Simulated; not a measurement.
## Molecular dynamics of ThRh2Si2 (ThCr2Si2-type structure)

The computed numbers are results of PBE, scalar-relativistic (no spin polarisation) in a plane-wave PAW code at 420 eV, Γ-centred 4×4×4 mesh, 0.05 eV Gaussian smearing. The datasets are the program's generated set soft_2.

The start was a prototype's sites filled with these elements; the Crystallography Open Database holds the compound in this structure.

A 1×1×2 supercell of the relaxed crystal (10 atoms) starts from its ideal positions with Maxwell–Boltzmann velocities for 600 K; NVT with a Nosé–Hoover thermostat, time step 1.5 fs.

```xyz
10
Lattice="-2.059 2.059 5.077 2.059 -2.059 5.077 4.119 4.119 -10.154" Properties=species:S:1:pos:R:3 pbc="T T T"
Th    0.000    0.000    0.000
Rh    0.000    2.059    2.538
Rh    2.059    0.000    2.538
Si    0.000    0.000    3.846
Si    0.000    0.000    6.308
Th    2.059    2.059   -5.077
Rh    2.059    4.119   -2.538
Rh    4.119    2.059   -2.538
Si    2.059    2.059   -1.231
Si    2.059    2.059    1.231
```

Task: How do temperature, potential energy and pressure develop over the first steps?

Result: Kinetic energy flows into the lattice: the temperature goes from 600 K to a minimum of 78 K at 25.5 fs and stands at 113 K after 30 fs, with the potential energy 57 meV/atom over the start. Starting from the bottom of their wells, the modes swing together and trade kinetic for potential energy, and the thermostat adds or takes energy besides: kinetic plus potential energy has changed by 1 meV/atom at the last step. The run is far too short for thermal averages. The temperature counts 3N − 3 degrees of freedom, and the pressure holds the kinetic part.

```
t (fs)  T (K)  E_pot − E_pot(0) (meV/atom)  P (GPa)  rms shift (Å)  drift of the conserved energy (meV/atom)
   0.0    600                          0.0     0.45          0.000                                      0.00
   3.0    583                          2.0     0.50          0.019                                      0.00
   6.0    535                          7.6     0.63          0.037                                      0.01
   9.0    460                         16.3     0.82          0.054                                      0.03
  12.0    369                         27.0     1.05          0.069                                      0.05
  15.0    273                         38.2     1.28          0.082                                      0.07
  18.0    186                         48.4     1.48          0.092                                      0.10
  21.0    120                         56.2     1.62          0.099                                      0.11
  24.0     84                         60.5     1.69          0.103                                      0.12
  27.0     82                         60.7     1.66          0.104                                      0.12
  30.0    113                         57.2     1.54          0.103                                      0.11
```

Positions (Å) and forces (eV/Å) at t = 15.0 fs:

```xyz
10
Lattice="-2.059 2.059 5.077 2.059 -2.059 5.077 4.119 4.119 -10.154" Properties=species:S:1:pos:R:3:forces:R:3 pbc="T T T"
Th   -0.001   -0.010    0.011    0.062    0.122   -0.059
Rh    0.013    2.054    2.549    0.206    0.595    0.142
Rh    2.040   -0.002    2.544    0.667    0.468   -0.063
Si    0.078    0.117    3.825   -0.820   -1.420    0.576
Si    0.128    0.064    6.383   -1.422   -0.726   -0.768
Th    2.047    2.065   -5.089    0.466    0.672    0.200
Rh    2.044    4.119   -2.567    0.372   -0.049    0.198
Rh    4.125    2.001   -2.550    0.032    1.166    0.428
Si    2.064    2.080   -1.161   -0.064    0.062   -0.801
Si    2.012    2.136    1.203    0.502   -0.890    0.148
```

Run time: 37 s on 8 threads of AMD EPYC 9R45 96-Core Processor (Zen 5) (shared host), peak memory 1.3 GiB.

Scalar-relativistic only: spin–orbit splittings of the heavy atoms' levels are missing. The k-mesh is coarse, so small energy differences aren't converged.
